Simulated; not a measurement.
# Structure relaxation of B2O

These are results of DFT PBE, scalar-relativistic, plane waves, PAW, not measurements. Cutoff 420 eV, Γ-centred k mesh, Gaussian smearing, no spin polarisation in the final step.

B2O was placed on the anti-cadmium chloride structure type (R-3m, No. 166), with O in place of Cd, B in place of Cl, at a guessed volume.

```yaml
crystal:
  lattice:
    - [1.26547, 0.73062, 3.82204]
    - [-1.26547, 0.73062, 3.82204]
    - [0.00000, -1.46124, 3.82204]
  atoms:
    - { symbol: B, position: [0.75000, 0.75000, 0.75000] }
    - { symbol: B, position: [0.25000, 0.25000, 0.25000] }
    - { symbol: O, position: [0.00000, 0.00000, 0.00000] }
```

Steps on the 6×6×6 mesh (3 atoms). 9 of 10 steps are shown, and the free energy counts from the last. Trial steps that were taken back and renewals of the plane-wave basis can be among the rows.

```
step  ΔF (meV/atom) V (Å³/atom) P (GPa) largest force component (eV/Å)
   1          980.9         7.07    26.80                           7.307
   2          256.6         6.67     6.05                           4.415
   3           43.2         6.18    24.26                           1.280
   4            3.4         6.53     3.90                           0.261
   5            1.1         6.68     1.61                           0.242
   6           -0.9         6.74    -0.88                           0.072
   7           -1.2         6.71    -0.11                           0.004
   8            0.0         6.71    -0.49                           0.005
  10            0.0         6.69    -0.01                           0.001
```

A final relaxation ran on a 24×24×24 mesh. The relaxed crystal, R-3m (No. 166):

Space group R-3m:H (No. 166). a = 2.488 Å, b = 2.488 Å, c = 11.189 Å, α = 90.00°, β = 90.00°, γ = 120.00°
```tsv
atom	site	symmetry	x	y	z
B	6c	3m	0.0000	0.0000	0.7815
O	3a	-3m	0.0000	0.0000	0.0000
```

```yaml
Volume_per_atom: 6.66 Å³
Density: 3.13 g/cm³
Energy_over_the_elements: 0.79 eV/atom
Gap_on_the_24×24×24_mesh: 0 eV (a metal)
```

Formation energies are uncorrected and refer to the elements' standard structures at the same level (O₂ as a molecule).

The final run used a 24×24×24 mesh on its 3-atom cell and 0.10 eV smearing. The k mesh leaves about 4 meV/atom of noise in metals.

Symmetry constrained the relaxation, so the result can be a saddle point.

Cost: 4 runs of about 1.4 core-minutes in all, on Intel Xeon 6975P-C (Granite Rapids) (shared hosts).